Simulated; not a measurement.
Bi4Se3 at a changed volume: Coordination and ²⁰⁹Bi quadrupole coupling

Cell: a structure deposited in the COD, relaxed with PBE at fixed cell and then changed (volume scaled by 0.94, ions relaxed).

Space group R-3m:H (No. 166); a = 4.1828, c = 39.1834 Å, γ = 120.00°.

```
site  Wyckoff  site symmetry       x       y       z
 Bi1       6c             3m  0.0000  0.0000  0.1438
 Bi3       6c             3m  0.0000  0.0000  0.2868
 Se5       6c             3m  0.0000  0.0000  0.4195
 Se7       3a            -3m  0.0000  0.0000  0.0000
```

One atom of each set is listed; the run and its k-mesh use a cell of 7 atoms with edges of 13.28, 13.28, 13.28 Å.

Computed with an electronic-structure code: DFT, PBE, plane waves and PAW, scalar-relativistic, 420 eV cutoff, Γ-centred 13×13×13 k-points, Fermi–Dirac smearing 0.05 eV.

Q(²⁰⁹Bi) = -516.0 mb.

Task: Order the Bi environments from the weakest to the strongest quadrupole coupling.
A. Bi3: 6 Se at 2.87–3.03 Å
B. Bi1: 3 Bi at 3.01 Å, 3 Se at 3.30 Å

Result: A (46.6 MHz, η = 0.00), B (115 MHz, η = 0.00).

An axis of threefold or higher order runs through Bi3 and Bi1, so V_zz lies along it and η is zero.

The run finds no gap above 0.1 eV (a metal, or nearly one), so the gradients can move by 10 % or more with the k-mesh. Spin–orbit coupling is left out, which by the program's warning shifts gradients at and beside heavy atoms such as Bi by some per cent, and by up to a factor of two. Newer work puts Q(²⁰⁹Bi) near −420 mb, which would lower these couplings by about a fifth. At this changed cell the PBE pressure is 5 GPa.

Cost: the run behind this (7 atoms in its input) needed 5.2 min on one thread of Intel Xeon 6975P-C (Granite Rapids), with a peak memory of 2.4 GiB. Launch command: `dft run input.yaml --threads 1 --pin off --max-ram 3072MiB --backend cpu --events-out ev --progress --plain --runs-dir out`. The host was shared, so the time is rough. The program was a development build.
